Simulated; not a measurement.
**Stability of a relaxed cell of ZrB2**

Atoms and cell were relaxed at zero pressure (17.9 % in volume from the start). The relaxed cell:

```
CELL_PARAMETERS angstrom
0.00000 3.13761 0.00000
6.87205 -1.56880 0.00000
0.00000 0.00000 -3.31165
ATOMIC_POSITIONS crystal
B 0.00000 0.00000 0.00000
B 0.23108 0.46215 0.50000
B 0.76892 0.53785 0.50000
B 0.50000 0.00000 0.50000
Zr 0.36534 0.73067 0.00000
Zr 0.63466 0.26933 0.00000
```

Space group Cmmm (No. 65); conventional cell a = 3.138 Å, b = 13.744 Å, c = 3.312 Å, α = 90.00°, β = 90.00°, γ = 90.00°.

All energies were calculated with an electronic-structure code (r2SCAN; 500 eV; 6×6×5 Γ-centred mesh; fermi-dirac occupations of width 0.100 eV). Spin: none; no U, no spin-orbit coupling.

Task: Where does it lie against the elements?

Result: -0.186 eV an atom at 0 K against the elements' lowest computed crystals and the free molecules of gases, with no empirical correction.

Task: Does it lie on the convex hull?

Result: Among the phases that we computed and relaxed alike, the lowest mixture with other formulas is 61 % ZrB + 39 % ZrB12 (shares of atoms). The cell lies 173 meV an atom above it, so it would gain by splitting into them. A better structure of the same formula lies lower still, 881 meV an atom under this cell.

The start was: a known structure type with other elements put in, at an estimated volume. An invented cell need not be a known compound.

Caveats: differences under 20 meV an atom lie within the error of meshes and cutoff; the k mesh is coarse if the cell is a metal; the relaxation keeps the start's symmetry, so a distorted cell may lie lower.

The run behind this (6 atoms in its input) took 2.1 min of wall time on 2 threads (processor not recorded). Command: `dft run input.yaml --threads 2 --pin off --max-ram 3584MiB --backend cpu --events-out ev --progress --plain --runs-dir out`. The program was a development build.
